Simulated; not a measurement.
Energy ranking of GaTe₃S structures

All numbers below come from DFT PBE, scalar-relativistic, plane waves, PAW. All cells share a 420 eV cutoff and Γ-centred k meshes spaced at most about 0.3 Å⁻¹ (about 0.25 or finer for metals, 2π included). No spin polarisation.

The zero of energy is the elements' standard structures at the same level; no fitted shifts are applied.

Temperature and zero-point effects are left out. The comparison covers the computed candidates alone. No dispersion correction is applied, so the spacing and binding between layers, chains or molecules are poorly described (P4mm at 37.0 Å³/atom), and this can change margins and order among such cells. Spin–orbit coupling, which can matter for Te, is left out. In P4mm at 34.2 Å³/atom, Pmmm, P4mm at 37.0 Å³/atom, Pm-3m at 30.4 Å³/atom, Pm-3m at 30.2 Å³/atom an odd number of electrons in the primitive cell allows no gap without spin; a larger cell or a magnetic state could open one. The reference forms of S and Te are held partly by dispersion forces, which this level lacks.

Invented guesses were relaxed alike, and ends that match in structure were merged. ΔE counts from the first row. Coordination counts Ga or Te atoms around S (for each partner element, those within 1.25 times its shortest distance or 1.15 times the sum of covalent radii, where it is the nearest in units of that sum or under 1.3; a plus sign parts groups by distance over the sum of covalent radii; the shortest distance is added where it exceeds 1.18 times the sum of covalent radii). The ends were matched against large subsets of the Crystallography Open Database and the Materials Project, so a missing match doesn't prove that a structure is unreported.

```csv
#,reached from,type and space group,atoms,Å³/atom,coordination,ΔE (meV/atom),gap on mesh (eV),in databases
1,VPbO3 type (P4mm),P4mm (No. 99),5,34.2,S 4,0,0.00,no match
2,random cell,Pmmm (No. 47),5,26.5,S 2,79,0.00,no match
3,random cell,P4mm (No. 99),5,37.0,S 4+1 from 2.9 Å,150,0.00,no match
4,Pr3InO type (Pm-3m),"antiperovskite, Pm-3m (No. 221)",5,30.4,S 6,227,0.00,no match
5,random cell,Pm-3m (No. 221),5,30.2,S 12 from 3.8 Å,585,0.00,no match
```

The lowest: Space group P4mm (No. 99), tetragonal, a = 5.337 Å, c = 6.012 Å. Ga has 1 Te at 2.62 Å and 4 Te at 2.92 Å; Te on a site of symmetry 2mm has 2 S at 2.71 Å and 2 Ga at 2.92 Å; around Te on a site of symmetry 4mm lies 1 Ga at 2.62 Å; around S lie 4 Te at 2.71 Å. Its energy over the elements is +0.14 eV/atom. The separate elements lie lower, so it is unstable against them. An observed structure of this formula, if there is one, may be missing.

```cif
data_structure
_symmetry_space_group_name_H-M 'P 1'
_symmetry_Int_Tables_number 1
_cell_length_a 5.3371
_cell_length_b 5.3371
_cell_length_c 6.0116
_cell_angle_alpha 90.000
_cell_angle_beta 90.000
_cell_angle_gamma 90.000
_cell_volume 171.24
loop_
_atom_site_label
_atom_site_type_symbol
_atom_site_fract_x
_atom_site_fract_y
_atom_site_fract_z
_atom_site_occupancy
Ga1 Ga 0.00000 0.00000 0.95357 1
Te1 Te 0.50000 0.00000 0.75538 1
Te2 Te 0.00000 0.50000 0.75538 1
Te3 Te 0.00000 0.00000 0.38939 1
S1 S 0.50000 0.50000 0.83627 1
```

The second: Space group Pmmm (No. 47), orthorhombic, a = 3.748 Å, b = 4.587 Å, c = 7.714 Å. Ga has 2 S at 2.29 Å and 4 Te at 2.93 Å; Te on a site of symmetry mmm is surrounded by 8 Te at 3.37 Å, 2 Te at 3.75 Å and 2 S at 3.86 Å; Te on a site of symmetry mm2 has 2 Ga at 2.93 Å, 5 Te at 3.21–3.37 Å, 4 S at 3.72 Å and 2 Te at 3.75 Å; around S lie 2 Ga at 2.29 Å, 10 Te at 3.72–3.86 Å and 2 S at 3.75 Å. Counting Ga or Te atoms around S, the first has S 4 and the second has S 2. Cells relaxed within their symmetry can be saddle points.

```yaml
crystal:
  lattice:
    - [3.74754, 0.00000, 0.00000]
    - [0.00000, 4.58690, 0.00000]
    - [0.00000, 0.00000, 7.71373]
  atoms:
    - { symbol: Ga, position: [0.50000, 0.50000, 0.50000] }
    - { symbol: Te, position: [0.50000, 0.00000, 0.00000] }
    - { symbol: Te, position: [0.00000, 0.50000, 0.79169] }
    - { symbol: Te, position: [0.00000, 0.50000, 0.20831] }
    - { symbol: S, position: [0.50000, 0.00000, 0.50000] }
```

Some candidate types were left out of the draw beforehand, so a known form may be missing.
